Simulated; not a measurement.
# A P vacancy in zincblende AlP, 63 atoms, charge +3

These are results of DFT, HSE06, PAW, plane waves (unnamed code), not measurements.

The input as it was run:

```yaml
crystal:
  lattice:
    - [10.940000, 0.000000, 0.000000]
    - [0.000000, 10.940000, 0.000000]
    - [0.000000, 0.000000, 10.940000]
  atoms:
    - { symbol: Al, position: [0.003452, 0.999051, 0.000460] }
    - { symbol: Al, position: [0.996065, 0.995402, 0.499825] }
    - { symbol: Al, position: [0.997803, 0.499739, 0.000511] }
    - { symbol: Al, position: [0.003670, 0.502064, 0.500051] }
    - { symbol: Al, position: [0.499832, 0.004598, 0.007076] }
    - { symbol: Al, position: [0.516963, 0.980817, 0.490505] }
    - { symbol: Al, position: [0.501329, 0.493750, 0.007026] }
    - { symbol: Al, position: [0.482998, 0.515354, 0.489794] }
    - { symbol: Al, position: [0.250865, 0.246678, 0.000510] }
    - { symbol: Al, position: [0.253186, 0.252545, 0.500051] }
    - { symbol: Al, position: [0.244872, 0.750206, 0.007028] }
    - { symbol: Al, position: [0.266496, 0.731887, 0.489811] }
    - { symbol: Al, position: [0.750177, 0.252327, 0.000460] }
    - { symbol: Al, position: [0.746528, 0.244938, 0.499825] }
    - { symbol: Al, position: [0.755723, 0.748708, 0.007076] }
    - { symbol: Al, position: [0.731948, 0.765853, 0.490491] }
    - { symbol: Al, position: [0.249810, 0.999777, 0.254700] }
    - { symbol: Al, position: [0.223474, 0.026923, 0.774636] }
    - { symbol: Al, position: [0.239985, 0.488861, 0.234490] }
    - { symbol: Al, position: [0.249420, 0.498301, 0.753692] }
    - { symbol: Al, position: [0.760286, 0.009162, 0.234243] }
    - { symbol: Al, position: [0.751654, 0.000534, 0.753808] }
    - { symbol: Al, position: [0.750901, 0.498688, 0.254696] }
    - { symbol: Al, position: [0.778056, 0.472341, 0.774645] }
    - { symbol: Al, position: [0.000227, 0.249102, 0.248964] }
    - { symbol: Al, position: [0.000456, 0.249331, 0.753292] }
    - { symbol: Al, position: [0.000117, 0.748956, 0.264250] }
    - { symbol: Al, position: [0.000091, 0.749348, 0.739005] }
    - { symbol: Al, position: [0.500079, 0.248989, 0.264248] }
    - { symbol: Al, position: [0.500473, 0.248966, 0.739005] }
    - { symbol: Al, position: [0.499397, 0.748275, 0.234754] }
    - { symbol: Al, position: [0.500709, 0.749629, 0.787181] }
    - { symbol: P, position: [0.127035, 0.123069, 0.126606] }
    - { symbol: P, position: [0.121686, 0.127047, 0.620516] }
    - { symbol: P, position: [0.115384, 0.626302, 0.127151] }
    - { symbol: P, position: [0.134190, 0.625864, 0.624070] }
    - { symbol: P, position: [0.623383, 0.134639, 0.126797] }
    - { symbol: P, position: [0.623354, 0.114684, 0.623580] }
    - { symbol: P, position: [0.630003, 0.619813, 0.123250] }
    - { symbol: P, position: [0.377426, 0.364261, 0.127149] }
    - { symbol: P, position: [0.376985, 0.383067, 0.624074] }
    - { symbol: P, position: [0.370935, 0.878881, 0.123251] }
    - { symbol: P, position: [0.500447, 0.749417, 0.577148] }
    - { symbol: P, position: [0.874194, 0.375910, 0.126607] }
    - { symbol: P, position: [0.878173, 0.370562, 0.620515] }
    - { symbol: P, position: [0.885764, 0.872259, 0.126798] }
    - { symbol: P, position: [0.865806, 0.872230, 0.623582] }
    - { symbol: P, position: [0.377135, 0.114503, 0.387585] }
    - { symbol: P, position: [0.381030, 0.126476, 0.871841] }
    - { symbol: P, position: [0.368241, 0.617123, 0.344367] }
    - { symbol: P, position: [0.369625, 0.618504, 0.888491] }
    - { symbol: P, position: [0.876044, 0.124918, 0.374273] }
    - { symbol: P, position: [0.876193, 0.125068, 0.878497] }
    - { symbol: P, position: [0.865625, 0.626010, 0.387585] }
    - { symbol: P, position: [0.877602, 0.629904, 0.871843] }
    - { symbol: P, position: [0.124516, 0.373393, 0.374307] }
    - { symbol: P, position: [0.125068, 0.373943, 0.878277] }
    - { symbol: P, position: [0.134690, 0.872416, 0.387240] }
    - { symbol: P, position: [0.123901, 0.869196, 0.870899] }
    - { symbol: P, position: [0.623543, 0.383563, 0.387237] }
    - { symbol: P, position: [0.620320, 0.372776, 0.870901] }
    - { symbol: P, position: [0.631394, 0.880280, 0.343232] }
    - { symbol: P, position: [0.631787, 0.880663, 0.889025] }
  symmetry: { detect: false }
kpoints:
  mp_grid: { grid: [1, 1, 1], shift: [0.25, 0.25, 0.25] }
hamiltonian:
  xc: hse06
total_charge: 3
scf:
  occupations: { method: fermi_dirac, width: 0.01 }
output:
  forces: true
  eigenvalues: true
  populations: true
  charged_corrections: { epsilon: 9.8 }
  eigenstates: { kpoints: [[0.25, 0.25, 0.25]], e_range: [-6.0, 6.0], localisation: true }
```

Launch command:

```sh
dft run in.yaml --threads 8 --pin off --max-ram 118750MiB --runs-dir r --events-out ev --progress --plain --backend cuda --devices 0, --max-vram 170GiB
```

Output (machine lines and repeated set-up lines are left out; […] marks rows cut from tables):

```
Pseudopotentials: kind: paw
Functional definition: HSE06
  parameter a = 0.25
  parameter omega = 0.11/bohr
  exchange = pbe_x - a*pbe_x_sr(omega) + a*exact_x_sr(omega)
  correlation = pbe_c
Crystal: 63 atoms, lattice volume = 1309.339 Å³
Basis set: ecut = 420 eV, 25677 PW (Γ), exchange–correlation on 150×150×150 points (8 copies of the dense FFT grid, shifted against one another)
Bands: 187, of which v1, the nominal top of the filled ones, is band 124 counted from 1 (123 counted from 0)
Symmetry: 1 space group operations
k-points: 1
Non-local potential: Al, projectors of the file, l = 0: 2, l = 1: 2, l = 2: 1
Non-local potential: P, projectors of the file, l = 0: 2, l = 1: 2, l = 2: 2
PAW form: soft (Blöchl's): semilocal exchange-correlation on the pseudo side does not see the compensation charge
PAW frozen core: Al, regenerated for the run's functional, and the local potential with it (the file was generated under x = pbe(κ = 0.804, μ = 0.2195149727645171), c = pbe(β = 0.06672455060314922))
PAW frozen core: P, regenerated for the run's functional, and the local potential with it (the file was generated under x = pbe(κ = 0.804, μ = 0.2195149727645171), c = pbe(β = 0.06672455060314922))
PAW one-centre angular grid: Al, 110 points (default); XC on 64 Gauss nodes
PAW one-centre angular grid: P, 110 points (default); XC on 64 Gauss nodes
Initial density: superposition of atomic densities (neutral atoms scaled as one to the charged cell's electrons: chi_scale 0, normalization atom), corrected by the library's trained network
Initial wavefunctions: pseudopotential atomic-orbital guess
Functional: x = pbe(κ = 0.804, μ = 0.2195149727645171), c = pbe(β = 0.06672455060314922), warm-up for x = pbe(κ = 0.804, μ = 0.2195149727645171) + 0.25 (exact − pbe) at short range (hse, ω = 0.20786987370883472 Å⁻¹), c = pbe(β = 0.06672455060314922); HSE06 as pw.x's `hse` composes it (authors' and Libxc's form: `xc: wpbeh`)
SCF iter   1: F=—  HF=-40677.316403 eV  |F-HF|=—  |Δ(HF+E_count)|=         —  Δρ=3.95e-3  dr2=1.46e0  ethr=1.77e-3  ⟨swp⟩=12.0  Hψ=1198  notcnv=0
preconditioner: auto → none  [insulator: Δε(μ)=1.833 eV  Ē_g=8.339 eV  σ=0.010 eV  W_gap=1.00  n_scr=178 (ndim 8)  ℏωp=16.2 eV  f_vac=0.000  D(μ)=0.00/eV (n_scr^D=0)]
SCF iter   2: F=—  HF=-40677.061512 eV  |F-HF|=—  |Δ(HF+E_count)|=   2.55e-1  Δρ=2.33e-3  dr2=3.43e-1  ethr=5.90e-4  ⟨swp⟩=10.0  Hψ=602  notcnv=0  defer=1
iter 3 solved again at ethr=1.25e-5 eV; its pass at ethr=1.38e-4 eV (dr2=3.10e-2 eV) is discarded
SCF iter   3: F=—  HF=-40677.002878 eV  |F-HF|=—  |Δ(HF+E_count)|=   5.86e-2  Δρ=8.58e-4  dr2=3.10e-2  ethr=1.25e-5  ⟨swp⟩=5.0  Hψ=960  notcnv=0  defer=1
SCF iter   4: F=—  HF=-40677.000842 eV  |F-HF|=—  |Δ(HF+E_count)|=   2.04e-3  Δρ=3.32e-4  dr2=2.47e-3  ethr=1.25e-5  ⟨swp⟩=7.0  Hψ=474  notcnv=0
SCF iter   5: F=—  HF=-40677.001758 eV  |F-HF|=—  |Δ(HF+E_count)|=   9.16e-4  Δρ=1.09e-4  dr2=6.28e-4  ethr=9.96e-7  ⟨swp⟩=9.0  Hψ=607  notcnv=0
SCF iter   6: F=-40677.001748 eV  HF=-40677.001750 eV  |F-HF|=1.50e-6  |Δ(HF+E_count)|=   8.57e-6  Δρ=3.09e-5  dr2=2.90e-5  ethr=2.53e-7  ⟨swp⟩=3.0  Hψ=372  notcnv=0
SCF 1 stopped early in 6 iterations: F = -40677.001748 eV  dr2 = 2.90e-5
  greatest PAW one-centre occupation: 0.787 electrons in one spin orbital (limit 2), on the P atom at site 61 (counted from 0), in its partial waves of l = 0
Initial density: handed on by an earlier stage of this run
Initial wavefunctions: those handed on with the density
Functional: x = pbe(κ = 0.804, μ = 0.2195149727645171) + 0.25 (exact − pbe) at short range (hse, ω = 0.20786987370883472 Å⁻¹), c = pbe(β = 0.06672455060314922); HSE06 as pw.x's `hse` composes it (authors' and Libxc's form: `xc: wpbeh`)
Exchange kernel: α = 0.2500, screened, ω = 0.2079 Å⁻¹, Wigner–Seitz truncation, v(0) = 945.9289 eV·Å³, q-mesh 1×1×1, nearest image of the exchange supercell L = 10.94 Å, pair-density grid 45×45×45, without the augmentation charges, whose exchange is taken in its separable form (sized by the pseudopotential files, 75×75×75 at the most)
Frozen-core exchange: fock
SCF iter   1: F=—  HF=-40708.313816 eV  |F-HF|=—  |Δ(HF+E_count)|=         —  Δρ=2.48e-3  dr2=9.66e-2  ethr=1.17e-7  ⟨swp⟩=16.0  Hψ=1431  notcnv=0
preconditioner: auto → none  [insulator: Δε(μ)=2.302 eV  Ē_g=9.600 eV  σ=0.010 eV  W_gap=1.00  n_scr=178 (ndim 8)  ℏωp=16.2 eV  f_vac=0.000  D(μ)=0.00/eV (n_scr^D=0)]
SCF iter   2: F=—  HF=-40708.277091 eV  |F-HF|=—  |Δ(HF+E_count)|=   3.67e-2  Δρ=1.12e-3  dr2=2.29e-2  ethr=1.17e-7  ⟨swp⟩=6.0  Hψ=906  notcnv=0
SCF iter   3: F=—  HF=-40708.356689 eV  |F-HF|=—  |Δ(HF+E_count)|=   7.96e-2  Δρ=6.89e-4  dr2=3.02e-2  ethr=1.17e-7  ⟨swp⟩=6.0  Hψ=920  notcnv=0
SCF iter   4: F=—  HF=-40708.360320 eV  |F-HF|=—  |Δ(HF+E_count)|=   3.63e-3  Δρ=5.70e-4  dr2=4.99e-2  ethr=1.17e-7  ⟨swp⟩=7.0  Hψ=928  notcnv=0
SCF iter   5: F=—  HF=-40708.351295 eV  |F-HF|=—  |Δ(HF+E_count)|=   9.02e-3  Δρ=2.35e-4  dr2=7.55e-3  ethr=1.17e-7  ⟨swp⟩=5.0  Hψ=786  notcnv=0
SCF iter   6: F=—  HF=-40708.349774 eV  |F-HF|=—  |Δ(HF+E_count)|=   1.52e-3  Δρ=5.63e-5  dr2=6.20e-4  ethr=1.17e-7  ⟨swp⟩=5.0  Hψ=517  notcnv=0
SCF iter   7: F=—  HF=-40708.351535 eV  |F-HF|=—  |Δ(HF+E_count)|=   1.76e-3  Δρ=8.64e-5  dr2=1.42e-4  ethr=1.17e-7  ⟨swp⟩=6.0  Hψ=681  notcnv=0
SCF iter   8: F=-40708.351491 eV  HF=-40708.351494 eV  |F-HF|=3.02e-6  |Δ(HF+E_count)|=   4.02e-5  Δρ=1.50e-5  dr2=1.53e-5  ethr=5.29e-8  ⟨swp⟩=3.0  Hψ=315  notcnv=0
SCF 2 stopped early in 8 iterations: F = -40708.351491 eV  dr2 = 1.53e-5
  Residual-converged pass: ⟨swp⟩=5.0  Hψ=550  notcnv=0  max |occ|·‖R‖ = 6.0e-6 eV (tolerance 6.7e-6 eV)  dr2=1.50e-5  dr2_onsite=3.00e-8  max |Δocc| = 0.0e0
  greatest PAW one-centre occupation: 0.782 electrons in one spin orbital (limit 2), on the P atom at site 61 (counted from 0), in its partial waves of l = 0
hybrid outer 1: dexx = +9.187e-2 eV, tail = 3.80e-5 eV
SCF iter   1: F=—  HF=-40708.351450 eV  |F-HF|=—  |Δ(HF+E_count)|=         —  Δρ=1.71e-5  dr2=1.49e-5  ethr=7.66e-8  ⟨swp⟩=8.0  Hψ=562  notcnv=0
preconditioner: auto → none  [insulator: Δε(μ)=2.284 eV  Ē_g=9.604 eV  σ=0.010 eV  W_gap=1.00  n_scr=178 (ndim 8)  ℏωp=16.2 eV  f_vac=0.000  D(μ)=0.00/eV (n_scr^D=0)]
SCF iter   2: F=—  HF=-40708.351446 eV  |F-HF|=—  |Δ(HF+E_count)|=   3.25e-6  Δρ=3.42e-6  dr2=4.75e-7  ethr=5.84e-9  ⟨swp⟩=3.0  Hψ=337  notcnv=0
SCF iter   3: F=—  HF=-40708.351448 eV  |F-HF|=—  |Δ(HF+E_count)|=   1.59e-6  Δρ=3.37e-6  dr2=4.97e-7  ethr=1.15e-10  ⟨swp⟩=8.0  Hψ=650  notcnv=0
SCF iter   4: F=—  HF=-40708.351448 eV  |F-HF|=—  |Δ(HF+E_count)|=   7.89e-8  Δρ=1.17e-6  dr2=1.78e-7  ethr=1.15e-10  ⟨swp⟩=4.0  Hψ=384  notcnv=0
SCF iter   5: F=-40708.351448 eV  HF=-40708.351448 eV  |F-HF|=6.50e-9  |Δ(HF+E_count)|=   3.58e-8  Δρ=4.41e-7  dr2=1.33e-8  ethr=6.72e-11  ⟨swp⟩=3.0  Hψ=324  notcnv=0
SCF 3 converged in 5 iterations: F = -40708.351448 eV  dr2 = 1.33e-8
  Residual-converged pass: ⟨swp⟩=3.0  Hψ=404  notcnv=0  max |occ|·‖R‖ = 2.2e-6 eV (tolerance 2.5e-6 eV)  dr2=1.22e-8  dr2_onsite=7.20e-10  max |Δocc| = 0.0e0
hybrid outer 2: dexx = +1.668e-6 eV, tail = 2.84e-8 eV, Δε = 1.19e-3 eV (about 4.15e-5 eV left of the loop's levels), ΔF = 4.07e-3 eV/Å (tail 5.95e-4)
NSCF: frozen V_eff on 1 k-points
hybrid SCF converged: 2 outer / 13 inner (+6 warm-up), last move |dexx| = 1.67e-6 eV, tail = 2.84e-8 eV
Stability not checked: this state was not tested for a lower state beside it, because the functional holds exact exchange (a hybrid, or Hartree-Fock), whose exchange loop this test does not read (fock_operator; see scf.lower_state_search)
Free energy (F): -40708.351448 eV
Harris-Foulkes:  -40708.351448 eV  (|F-HF|=6.50e-9)
Internal energy: -40708.351448 eV  (E = F + TS)
E sigma→0 (E₀):  -40708.351448 eV
Fermi energy:    5.357123 eV
--- Per-component energies (eV) ---
  E_band       = -120.380845
  E_kinetic    = 2891.257970
  E_local      = -2805.444382  (includes V_loc(G=0)·N_el)
  E_nonlocal   = 1361.410027
  E_hartree    = 896.582301
  E_xc         = -2579.848684
  E_vxc        = -2271.655693  (∫ρ·V_xc dr)
  E_exx        = -365.207890  (= α·E_x^exact, valence–valence)
  E_paw        = -32845.120056  (= ΣΔE_a)
  E_vpaw       = -358.698917  (= ΣTr[D̂ρ^β])
  E_aug_tail   = 0.000033  (compensation charges beyond the density's cutoff)
  E_ewald      = -7258.200414
  E_core_change = -3.780353  (= ΣΔE_core)
  E_smearing   = -0.000000  (= −TS)
  E_closure    = 0.000001  (closes the sum)
  E_deformation_potential = 35.571939  (in the stress; not in F)
  Σ components = -40708.351448   (vs F -40708.351448, Δ=-7.28e-12)
--- Forces (eV/Å), atoms counted from 1 ---
  atom   1  Al    -0.02216858    -0.02441980     0.04033197
  atom   2  Al     0.01566349     0.01171070    -0.01354505
  atom   3  Al     0.02025870     0.02000387     0.04421083
  atom   4  Al    -0.01324241    -0.00705588    -0.01232459
  atom   5  Al     0.00400194     0.00620703     0.01781142
  atom   6  Al     0.07161790     0.03238661    -0.10618636
  atom   7  Al    -0.00460302    -0.00328441     0.00872312
  atom   8  Al    -0.06659613    -0.03049887    -0.08937415
  atom   9  Al     0.01988891     0.02015479     0.04420112
  atom  10  Al    -0.00709091    -0.01332737    -0.01265178
  atom  11  Al    -0.00338638    -0.00465988     0.00871385
  atom  12  Al    -0.02969765    -0.06645723    -0.08866057
  atom  13  Al    -0.02459873    -0.02221447     0.04036044
  atom  14  Al     0.01168171     0.01567812    -0.01321661
  atom  15  Al     0.00609860     0.00394912     0.01778322
  atom  16  Al     0.03301359     0.07165393    -0.10686552
  atom  17  Al     0.00786131    -0.01046404     0.00740302
  atom  18  Al    -0.04068075     0.03574459     0.02086596
  atom  19  Al     0.03770087     0.03750650     0.03062102
  atom  20  Al    -0.00315990    -0.00295228     0.00309360
  atom  21  Al    -0.04085866    -0.04100537     0.03133673
  atom  22  Al     0.00004207     0.00011010    -0.00125636
  atom  23  Al    -0.01064724     0.00785398     0.00742476
  atom  24  Al     0.03547713    -0.04058653     0.02065519
  atom  25  Al    -0.00098732    -0.00108397     0.02042970
  atom  26  Al    -0.00253520    -0.00253509    -0.02521784
  atom  27  Al    -0.00326848     0.00463538    -0.02414661
  atom  28  Al     0.00266101     0.00068634     0.00839299
  atom  29  Al     0.00438749    -0.00311211    -0.02421881
  atom  30  Al     0.00109076     0.00265417     0.00839483
  atom  31  Al     0.00956795     0.00940395    -0.00844645
  atom  32  Al    -0.00200175    -0.00174273    -0.04543945
  atom  33  P      0.00446753    -0.00416240    -0.01534622
  atom  34  P      0.03379717    -0.02232465     0.09791274
  atom  35  P      0.02327932    -0.03599726    -0.02524425
  atom  36  P     -0.00098227    -0.00353233     0.00720032
  atom  37  P      0.03416828    -0.02038379    -0.01769091
  atom  38  P      0.00456926     0.00103072     0.01913489
  atom  39  P     -0.01470799     0.00747982    -0.01338918
  atom  40  P     -0.03586656     0.02319380    -0.02518769
  atom  41  P     -0.00330253    -0.00072740     0.00723542
  atom  42  P      0.00748160    -0.01469641    -0.01345148
  atom  43  P     -0.00048333     0.00057607     0.25040828
  atom  44  P     -0.00423927     0.00447617    -0.01538413
  atom  45  P     -0.02236495     0.03366448     0.09789196
  atom  46  P     -0.02036636     0.03404353    -0.01771413
  atom  47  P      0.00068828     0.00448279     0.01935587
  atom  48  P     -0.00217210     0.01127965    -0.01392168
  atom  49  P     -0.07536038    -0.04259327    -0.03518280
  atom  50  P     -0.01190128    -0.01211770     0.08118604
  atom  51  P      0.06202763     0.06181762    -0.03871438
  atom  52  P     -0.00401016    -0.00395102    -0.01047350
  atom  53  P     -0.00191140    -0.00191666    -0.03424207
  atom  54  P      0.01116560    -0.00207695    -0.01400833
  atom  55  P     -0.04256735    -0.07516069    -0.03514783
  atom  56  P     -0.00014300    -0.00018539    -0.00818696
  atom  57  P      0.00292548     0.00290625    -0.03177207
  atom  58  P     -0.01110891     0.00345719    -0.01529514
  atom  59  P      0.03736141     0.06810886    -0.02349114
  atom  60  P      0.00351031    -0.01098019    -0.01534148
  atom  61  P      0.06814547     0.03735491    -0.02353613
  atom  62  P      0.01578714     0.01575225     0.10363270
  atom  63  P     -0.06356269    -0.06380810    -0.05038986
  max |Σ_I F_I| component: 1.86e-4 eV/Å
--- Charged-cell corrections in eV (Makov–Payne, q = +3.000 e, ε = 9.800) ---
  F (periodic)     = -40708.351448  (uncorrected; the corrections below are reported, never added to it)
  E_corr1          = +1.714849  (monopole, q²α_M/2εL)
  F Makov-Payne    = -40706.636599  (F + E_corr1; no measured alignment; for a localised charge, not one spread in a band: unchecked)
--- Band table (eV) ---
  k-point 0: bands = ["-8.1080", "-7.7299", "-7.6080", "-7.5953", "-7.2798", "-7.1839", "-7.1623", "-6.8902", "-6.8647", "-6.7916", "-6.7300", "-6.5865", "-6.5539", "-6.5190", "-6.4913", "-6.4304", "-6.4029", "-6.3481", "-6.2940", "-6.2591", "-6.1381", "-6.0804", "-6.0390", "-5.9580", "-5.8871", "-5.8665", "-5.8307", "-5.8035", "-5.7697", "-5.7538", "-5.6216", "-1.5737", "-1.5062", "-1.4060", "-1. …
--- Löwdin populations: 63 sites ---
  site symbol       q [e]
     0     Al      2.5532
     1     Al      2.5295
     2     Al      2.5460
     3     Al      2.5337
     4     Al      2.5321
     5     Al      2.5069
     6     Al      2.5386
     7     Al      2.4898
     8     Al      2.5460
     9     Al      2.5337
    10     Al      2.5386
    11     Al      2.4900
    12     Al      2.5532
    13     Al      2.5295
    14     Al      2.5321
    15     Al      2.5067
    16     Al      2.5433
    17     Al      2.4251
    18     Al      2.5491
    19     Al      2.5413
    20     Al      2.5607
    21     Al      2.5441
    22     Al      2.5433
    23     Al      2.4251
    24     Al      2.5414
    25     Al      2.5655
    26     Al      2.5341
    27     Al      2.5308
    28     Al      2.5341
    29     Al      2.5308
    30     Al      2.5428
    31     Al      2.4108
    32      P      5.3335
    33      P      5.3200
    34      P      5.3248
    35      P      5.3309
    36      P      5.3236
    37      P      5.3326
    38      P      5.3357
    39      P      5.3248
    40      P      5.3309
    41      P      5.3357
    42      P      5.3714
    43      P      5.3335
    44      P      5.3200
    45      P      5.3236
    46      P      5.3326
    47      P      5.3198
    48      P      5.3338
    49      P      5.3248
    50      P      5.3333
    51      P      5.3331
    52      P      5.3358
    53      P      5.3198
    54      P      5.3338
    55      P      5.3329
    56      P      5.3348
    57      P      5.3232
    58      P      5.3279
    59      P      5.3232
    60      P      5.3279
    61      P      5.3136
    62      P      5.3440
  spilling = 0.007996 (of n_electrons = 248.000000)
```

Total energies depend on the potentials used, so only differences within one code and one set of settings carry meaning.

Time: 11 s of wall time on one NVIDIA GB200 with 8 processor threads, on a host shared with other runs; peak host memory 3.2 GiB.
